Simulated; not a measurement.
Calculated Ta-181 nuclear quadrupole resonance for TaNO

Cell: a structure deposited in the COD whose atoms were relaxed with PBE, the cell held.

Space group P2_1/c (No. 14); a = 4.9900, b = 5.0500, c = 5.2000 Å, β = 99.80°.

| site | Wyckoff | site symmetry | x | y | z |
| --- | --- | --- | --- | --- | --- |
| Ta | 4e | 1 | 0.2938 | 0.0456 | 0.2159 |
| N | 4e | 1 | 0.4428 | 0.7559 | 0.4798 |
| O | 4e | 1 | 0.0621 | 0.3258 | 0.3467 |

One atom of each set is listed.

Method: Kohn–Sham DFT, PBEsol, plane waves and PAW, scalar-relativistic, 420 eV cutoff, Γ-centred 6×6×6 k-points, Fermi–Dirac smearing 0.02 eV.

Ta-181: I = 7/2, Q = 3170 mb (year-2017 value). Static lattice, zero field.

Question: At which frequencies do the Ta-181 NQR lines lie?

Answer: For I = 7/2 and η = 0 the lines are |C_Q|/14 times 1, 2 and 3; η shifts the lowest up most. At large η the states mix, and weaker lines appear at sums of the main ones; lines under 5 % of the strongest are left out.

```json
{"site": "Ta", "atoms": "4", "V_zz (10²¹ V/m²)": "-13.26", "C_Q (MHz)": "-1016", "η": "0.78", "line frequencies (MHz)": "132.3, 162.4, 203.6, 294.6"}
```

At this cell the PBEsol pressure is -5 GPa, so with PBEsol the cell would shrink if it were relaxed. Without spin–orbit coupling the gradients at and beside Ta can be off by some per cent, at some sites by more.

The run took 14 s of wall time (54 s of CPU time) and 0.85 GiB at its peak, on 4 threads of Arm Neoverse V1 (aarch64; 8 cores open to the job, memory cap 8.0 GiB, no GPU), a shared host with a load of 0.6 a core.
